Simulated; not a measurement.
The calculation used DFT PBE, scalar-relativistic, plane waves, PAW. Settings: cutoff 420 eV, Γ-centred meshes spaced at most about 0.3 Å⁻¹, and about 0.25 Å⁻¹ or finer for metals (2π included), Gaussian smearing. No spin polarisation in the final relaxations.

These are static total energies at zero pressure. All come from trial cells, and lower structures may exist.

Problem. Which of these relaxed structures of MgBeTe3 is the lowest in energy?
A.

```
Mg Be Te
1.0
     6.17173    0.00000    0.00000
    -3.08586    5.34487    0.00000
     0.00000    0.00000    4.94103
Mg Be Te
1 1 3
Direct
  0.00000 0.00000 0.50000
  0.00000 0.00000 0.00000
  0.50000 0.00000 0.00000
  0.00000 0.50000 0.00000
  0.50000 0.50000 0.00000
```

B.

```
Mg Be Te
1.0
     3.97385   -4.55751    0.00000
     3.97385    4.55751    0.00000
    -1.38445    0.00000    4.75413
Mg Be Te
1 1 3
Direct
  0.48599 0.48599 0.46182
  0.97854 0.97854 0.18250
  0.36239 0.99976 0.37196
  0.67026 0.67026 0.04763
  0.99976 0.36239 0.37196
```

C.

```
Mg Be Te
1.0
     5.06093    0.00000    0.00000
     0.00000    5.06093    0.00000
     0.00000    0.00000    5.06093
Mg Be Te
1 1 3
Direct
  0.50000 0.50000 0.50000
  0.00000 0.00000 0.00000
  0.50000 0.00000 0.00000
  0.00000 0.50000 0.00000
  0.00000 0.00000 0.50000
```

D.

```
Mg Be Te
1.0
     3.76383    0.00000    0.00000
     0.00000    3.76383    0.00000
     0.00000    0.00000    8.43556
Mg Be Te
1 1 3
Direct
  0.00000 0.00000 0.00000
  0.50000 0.50000 0.50000
  0.50000 0.50000 0.80825
  0.50000 0.50000 0.19175
  0.00000 0.00000 0.50000
```

Solution. B. It has space group Cm (No. 8); the next, D, with space group P4/mmm (No. 123), lies 99 meV/atom higher. Counting Te atoms around Be and Mg (those within 1.25 times the shortest such distance or 1.15 times the sum of covalent radii; a plus sign parts nearer from farther groups), the lowest has Mg 4+2, Be 3 and the next has Mg 8, Be 6.

These runs have no spin–orbit coupling, which can matter for Te. Cells relaxed within their symmetry can be saddle points. Some candidate types were left out of the draw beforehand, so a known form may be missing.

Time and hardware: 4 of the runs behind this (PBE cell relaxation; inputs of 5 atoms) needed 43 s to 3.3 min of wall time each, on one thread of Intel Xeon Platinum 8259CL (Skylake/Cascade Lake). Launch command: `dft run input.yaml --threads 1 --pin off --max-ram 2560MiB --backend cpu --events-out ev --progress --plain --runs-dir out`. The hosts were shared with other jobs. The program was a development build.
